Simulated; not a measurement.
Polymorphs of Nb₃Si₂O

The calculation used DFT PBE, scalar-relativistic, plane waves, PAW. Settings: cutoff 420 eV, Γ-centred meshes spaced at most about 0.3 Å⁻¹, and about 0.25 Å⁻¹ or finer for metals (2π included), Gaussian smearing. No spin polarisation.

Energies over the elements count from the elements' standard structures at the same level (O₂ as a molecule), with no fitted energy shifts.

All energies are static (0 K, no zero-point motion). Larger cells and other orderings weren't all tried, so the list isn't exhaustive. The k mesh leaves some 4 meV/atom of noise in the energy of each metallic cell. A magnetic state wasn't ruled out in cells without spin, among them P4/mbm, P6_3/mmc, Amm2, P-6m2.

Invented guesses were relaxed alike, and ends that match in structure were merged. ΔE counts from the first row. Coordination counts Nb or Si atoms around O (for each partner element, those within 1.25 times its shortest distance or 1.15 times the sum of covalent radii, where it is the nearest in units of that sum or under 1.3; a plus sign parts groups by distance over the sum of covalent radii). The ends were matched against large subsets of the Crystallography Open Database and the Materials Project, so a missing match doesn't prove that a structure is unreported.

| # | reached from | type and space group | atoms | Å³/atom | coordination | ΔE (meV/atom) | gap on mesh (eV) | in databases |
| --- | --- | --- | --- | --- | --- | --- | --- | --- |
| 1 | a cell proposed by chemical analogy | P4/mbm (No. 127) | 12 | 14.4 | O 2+4 | 0 | 0.00 | no match |
| 2 | a cell proposed by chemical analogy | P6_3/mmc (No. 194) | 12 | 14.3 | O 6 | 69 | 0.00 | no match |
| 3 | a relaxed cell, shaken at random and relaxed again | Amm2 (No. 38) | 6 | 15.8 | O 2 | 71 | 0.00 | no match |
| 4 | random cell | P-6m2 (No. 187) | 6 | 15.8 | O 2 | 99 | 0.00 | no match |

The lowest: Space group P4/mbm (No. 127), tetragonal, a = 6.452 Å, c = 4.148 Å. Nb on a site of symmetry 4/m is surrounded by 2 O at 2.07 Å and 4 Si at 2.54 Å; Nb on a site of symmetry m2m is surrounded by 2 O at 2.36 Å, 2 Si at 2.71 Å and 4 Si at 2.90 Å; Si has 1 Si at 2.33 Å, 2 Nb at 2.54 Å, 2 Nb at 2.71 Å and 4 Nb at 2.90 Å; O is surrounded by 2 Nb at 2.07 Å and 4 Nb at 2.36 Å. Its energy over the elements is −0.73 eV/atom. A negative formation energy is needed for stability but isn't enough: competing phases decide. An observed structure of this formula, if there is one, may be missing.

```cif
data_structure
_symmetry_space_group_name_H-M 'P4/mbm'
_symmetry_Int_Tables_number 127
_cell_length_a 6.4517
_cell_length_b 6.4517
_cell_length_c 4.1475
_cell_angle_alpha 90.000
_cell_angle_beta 90.000
_cell_angle_gamma 90.000
_cell_volume 172.64
loop_
_atom_site_label
_atom_site_type_symbol
_atom_site_symmetry_multiplicity
_atom_site_Wyckoff_symbol
_atom_site_fract_x
_atom_site_fract_y
_atom_site_fract_z
_atom_site_occupancy
Nb1 Nb 2 a 0.50000 0.50000 0.00000 1
Nb2 Nb 4 h 0.81834 0.31834 0.50000 1
Si1 Si 4 g 0.12782 0.37218 0.00000 1
O1 O 2 b 0.50000 0.50000 0.50000 1
```

The second: Space group P6_3/mmc (No. 194), hexagonal, a = 2.879 Å, c = 23.936 Å. Nb on a site of symmetry 3m is surrounded by 3 O at 2.28 Å, 3 Si at 2.76 Å and 6 Nb at 2.88 Å; Nb on a site of symmetry -3m has 6 Si at 2.77 Å and 6 Nb at 2.88 Å; Si is surrounded by 6 Nb at 2.76–2.77 Å and 6 Si at 2.88 Å; around O lie 6 Nb at 2.28 Å and 6 O at 2.88 Å. Counting Nb or Si atoms around O, the first has O 2+4 and the second has O 6. The first holds Si–Si pairs (shortest 2.33 Å); in the second the shortest Si–Si distance is 2.88 Å. Cells relaxed within their symmetry can be saddle points. Some types were kept out of the candidates beforehand, so the set may lack a known form.
